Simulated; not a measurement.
Level of theory: DFT PBE, scalar-relativistic, plane waves, PAW, and for the lanthanide a 4f-in-core norm-conserving potential. All cells share a 690 eV cutoff and Γ-centred k meshes spaced at most about 0.3 Å⁻¹ (about 0.25 or finer for metals, 2π included). No spin polarisation.

Each guess is relaxed in cell and atoms at zero pressure, on a coarse mesh first where it starts far from rest and then on a converged one. The steps can't lower the symmetry of the start, but it can rise. Energies are static (0 K, no zero-point motion).

Two unrelaxed guesses for LiSm:

A.

```
Li Sm
1.0
     0.00000    2.54828    2.54828
     2.54828    0.00000    2.54828
     2.54828    2.54828    0.00000
Li Sm
1 1
Cartesian
  2.5483 2.5483 2.5483
  0.0000 0.0000 0.0000
```

B.

```
Li Sm
1.0
     3.32544    0.00000    0.00000
    -1.66272    2.87992    0.00000
     0.00000    0.00000    4.10420
Li Sm
1 1
Direct
  0.33333 0.66667 0.50000
  0.00000 0.00000 0.00000
```

Question: Which guess leads to the lower structure, and by how much?

Answer: B ends lower, by 0.37 eV/atom. A: Fm-3m at 16.5 Å³/atom → Fm-3m (rock salt type) at 29.8 Å³/atom; B: P-6m2 at 19.7 Å³/atom → P-6m2 at 28.1 Å³/atom. Counting all near atoms (those within 1.25 times the shortest distance at each site), the end of A has Li 6, Sm 6 and the end of B has Li 12, Sm 12. End of A. Conventional cell: a = 6.199 Å. Li is surrounded by 6 Sm at 3.10 Å; Sm is surrounded by 6 Li at 3.10 Å. End of B. Conventional cell: a = 3.419 Å, c = 5.551 Å. Li has 6 Sm at 3.41 Å and 6 Li at 3.42 Å; Sm has 6 Li at 3.41 Å and 6 Sm at 3.42 Å.

Ends held by symmetry can be saddle points. Neither end is the lowest form computed: that has space group P4/nmm (No. 129) and lies 111 meV/atom below the better end. Even the lowest of the cells shown lies +0.17 eV/atom against the elements. Some types were kept out of the candidates beforehand, so the set may lack a known form.

The lanthanide is trivalent by construction, without f bands, f moments or other valences. The reference runs of the other elements, and any phases without the lanthanide, used 420 eV, which shifts energies against them by under 10 meV/atom. The lanthanide's reference is the lowest of its hcp, dhcp and fcc cells.
